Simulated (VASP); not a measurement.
# BeS in VASP 6.6.1, single-point calculation

INCAR

```
PREC = Accurate
LCHARG = .FALSE.
EDIFF = 1E-7
LASPH = .TRUE.
LREAL = .FALSE.
NELM = 120
ALGO = VeryFast
LWAVE = .FALSE.
ISIF = 2
IBRION = -1
SIGMA = 0.02
NSW = 0
ENCUT = 520
GGA = PE
NBANDS = 16
ISMEAR = -1
```

KPOINTS

```
KPOINTS created by Atomic Simulation Environment
0
Gamma
12 12 4
0 0 0
```

POSCAR

```
Be S
 1.0000000000000000
     3.4341094034021240    0.0000000000000000   -0.0000000000000000
    -1.7170547017010620    2.9740259827212623    0.0000000000000000
     0.0000000000000000    0.0000000000000000    5.6603620446649714
 Be  S
   2   2
Cartesian
 -0.0000000000000000  1.9826839884808414  0.0028707968597510
  1.7170547017010613  0.9913419942404207  2.8330518191922356
 -0.0000000000000000  1.9826839884808414  2.1197649698896135
  1.7170547017010613  0.9913419942404207  4.9499459922220987
```

The recommended PBE PAW datasets give the neutral cell 16 valence electrons.

Command

```
mpirun -np 1 vasp_std
```

Q: Predict the outcome of this run.

A: It converged. Results: gap between bands v and c on the k mesh 3.69 eV; least direct gap on the k mesh 5.11 eV; pressure 0.4 GPa. Band v is the last that the valence electrons fill when counted band by band, and c is the next.

OSZICAR

```
N       E                     dE             d eps       ncg     rms          rms(c)
RMM:   1     0.101426135515E+03    0.10143E+03   -0.41668E+03   912   0.671E+02
RMM:   2     0.143912233734E+02   -0.87035E+02   -0.83063E+02   912   0.145E+02
RMM:   3    -0.105397027011E+02   -0.24931E+02   -0.20457E+02   912   0.627E+01
RMM:   4    -0.182912479354E+02   -0.77515E+01   -0.50573E+01   912   0.404E+01
RMM:   5    -0.197928033353E+02   -0.15016E+01   -0.12370E+01   912   0.198E+01
RMM:   6    -0.201747368426E+02   -0.38193E+00   -0.33285E+00   912   0.120E+01
RMM:   7    -0.202846915777E+02   -0.10995E+00   -0.10121E+00   912   0.638E+00
RMM:   8    -0.203206187184E+02   -0.35927E-01   -0.33493E-01   912   0.393E+00
RMM:   9    -0.203340500793E+02   -0.13431E-01   -0.12765E-01  2566   0.213E+00
RMM:  10    -0.203390991565E+02   -0.50491E-02   -0.45610E-02  2543   0.841E-01
RMM:  11    -0.203399113047E+02   -0.81215E-03   -0.70596E-03  2577   0.478E-01
RMM:  12    -0.203401120436E+02   -0.20074E-03   -0.19627E-03  2576   0.194E-01    0.789E+00
RMM:  13    -0.200770141105E+02    0.26310E+00   -0.19717E-01  2892   0.209E+00    0.546E+00
RMM:  14    -0.200035224333E+02    0.73492E-01   -0.25828E-01  3051   0.261E+00    0.102E+00
RMM:  15    -0.200013019072E+02    0.22205E-02   -0.98630E-03  2217   0.517E-01    0.128E-01
RMM:  16    -0.200014287468E+02   -0.12684E-03   -0.14055E-03  2348   0.246E-01    0.694E-02
RMM:  17    -0.200015288083E+02   -0.10006E-03   -0.22291E-04  2342   0.101E-01    0.449E-02
RMM:  18    -0.200015535345E+02   -0.24726E-04   -0.63568E-05  2345   0.544E-02    0.438E-02
RMM:  19    -0.200015555481E+02   -0.20136E-05   -0.10060E-05  2504   0.227E-02    0.898E-03
RMM:  20    -0.200015561247E+02   -0.57665E-06   -0.19300E-06  2546   0.105E-02    0.389E-03
RMM:  21    -0.200015560295E+02    0.95232E-07   -0.37122E-07  2262   0.444E-03
   1 F= -.20001556E+02 E0= -.20001556E+02  d E =-.261305E-12
```

On sound settings PBE gives a gap of 3.69 eV on its mesh and a pressure of 0.4 GPa for the intended cell.

The VASP run behind this (4 atoms in its input) needed 30 s of wall time on one MPI rank of Intel Xeon 6975P-C. The host was shared, so the time is rough.
